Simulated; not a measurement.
Input

```yaml
crystal:
  lattice:
    - [-1.5656849005, 1.5656849005, 1.5656849005]
    - [1.5656849005, -1.5656849005, 1.5656849005]
    - [1.5656849005, 1.5656849005, -1.5656849005]
  atoms:
    - { symbol: Zn, position: [0.0, 0.0, 0.0] }
hamiltonian:
  xc: pbe
  pseudopotentials:
    kind: paw
    paw:
      Zn: "pseudopotentials/Zn.paw"
basis:
  ecutwfc: 420
  fft_grid_basis: typed
kpoints:
  mp_grid: { grid: [23, 23, 23], shift: [0, 0, 0] }
magnetization:
  spin_polarized: false
scf:
  occupations: { method: fermi_dirac, width: 0.1 }
```

and its output:

```
Engine: dft, x86_64-unknown-linux-gnu
Pseudopotentials: kind: paw
Pseudopotential: Zn, paw, valence charge 12, recommended cutoff 420 eV (normal) 
Functional definition: PBE
  parameter kappa = 0.804
  parameter beta = 0.06672455060314922
  exchange = pbe_x(kappa = kappa, mu = beta*pi^2/3)
  correlation = pbe_c(beta = beta)
Crystal: 1 atoms, lattice volume = 15.352 Å³
Basis set: ecut = 420 eV, 321 PW (Γ)
Bands: 10, of which v1, the nominal top of the filled ones, is band 6 counted from 1 (5 counted from 0)
Symmetry: 48 space group operations
Space group: Im-3m (ITA 229), of the structure as read, at distance tolerance 2.5e-5 Å
k-points: 364 of 12167
Non-local potential: Zn, projectors of the file, l = 0: 2, l = 1: 2, l = 2: 3, l = 3: 1
PAW form: soft (Blöchl's): semilocal exchange-correlation on the pseudo side does not see the compensation charge
PAW one-centre angular grid: Zn, 590 points (default); XC on 64 Gauss nodes
Initial density: superposition of atomic densities (neutral atoms: chi_scale 0, normalization atom), corrected by the library's trained network
Initial wavefunctions: pseudopotential atomic-orbital guess
Functional: x = pbe(κ = 0.804, μ = 0.2195149727645171), c = pbe(β = 0.06672455060314922)
SCF iter   1: F=—  HF=-3318.951041 eV  |F-HF|=—  |Δ(HF+E_count)|=         —  Δρ=3.42e-3  dr2=1.06e-3  ethr=1.77e-3  ⟨swp⟩=4.8  Hψ=23358  notcnv=0
SCF iter   2: F=—  HF=-3318.950940 eV  |F-HF|=—  |Δ(HF+E_count)|=   1.00e-4  Δρ=2.63e-3  dr2=5.57e-4  ethr=8.81e-6  ⟨swp⟩=2.1  Hψ=8666  notcnv=0
SCF iter   3: F=—  HF=-3318.950629 eV  |F-HF|=—  |Δ(HF+E_count)|=   3.11e-4  Δρ=3.83e-4  dr2=7.48e-6  ethr=4.65e-6  ⟨swp⟩=2.0  Hψ=5484  notcnv=0
SCF iter   4: F=—  HF=-3318.950629 eV  |F-HF|=—  |Δ(HF+E_count)|=   5.95e-7  Δρ=1.84e-4  dr2=2.93e-6  ethr=6.24e-8  ⟨swp⟩=2.1  Hψ=5877  notcnv=0
iter 5 did not close the SCF: its close was put off for the readings that it lacked (scf_convergence_deferred on its scf_iter line)
SCF iter   5: F=-3318.950629 eV  HF=-3318.950629 eV  |F-HF|=1.16e-8  |Δ(HF+E_count)|=   2.60e-7  Δρ=2.69e-5  dr2=4.43e-8  ethr=2.44e-8  ⟨swp⟩=2.0  Hψ=5520  notcnv=0
SCF iter   6: F=-3318.950629 eV  HF=-3318.950629 eV  |F-HF|=3.82e-8  |Δ(HF+E_count)|=   3.52e-8  Δρ=2.06e-5  dr2=3.52e-8  ethr=3.69e-10  ⟨swp⟩=1.0  Hψ=9085  notcnv=0
SCF 1 converged in 6 iterations: F = -3318.950629 eV  dr2 = 3.52e-8
SCF converged after 6 iterations
Free energy (F): -3318.950629 eV
Harris-Foulkes:  -3318.950629 eV  (|F-HF|=3.82e-8)
Internal energy: -3318.939860 eV  (E = F + TS)
E sigma→0 (E₀):  -3318.945245 eV
Entropy (-TS):   -0.010769 eV (-10.769 meV/atom)
Fermi energy:    11.017672 eV
--- Per-component energies (eV) ---
  E_band       = 48.013732
  E_kinetic    = 130.859284
  E_local      = -1537.189814  (includes V_loc(G=0)·N_el)
  E_nonlocal   = 610.969032
  E_hartree    = 644.046014
  E_xc         = -137.559560
  E_vxc        = -52.399178  (∫ρ·V_xc dr)
  E_paw        = -1825.139948  (= ΣΔE_a)
  E_vpaw       = -392.326981  (= ΣTr[D̂ρ^β])
  E_aug_tail   = -0.000320  (compensation charges beyond the density's cutoff)
  E_ewald      = -1204.924550
  E_smearing   = -0.010769  (= −TS)
  E_closure    = 0.000000  (closes the sum)
  Σ components = -3318.950629   (vs F -3318.950629, Δ=0.00e0)
```

Cost: the run behind this took 3.4 s of wall time on one thread (processor not recorded). The program was a development build.
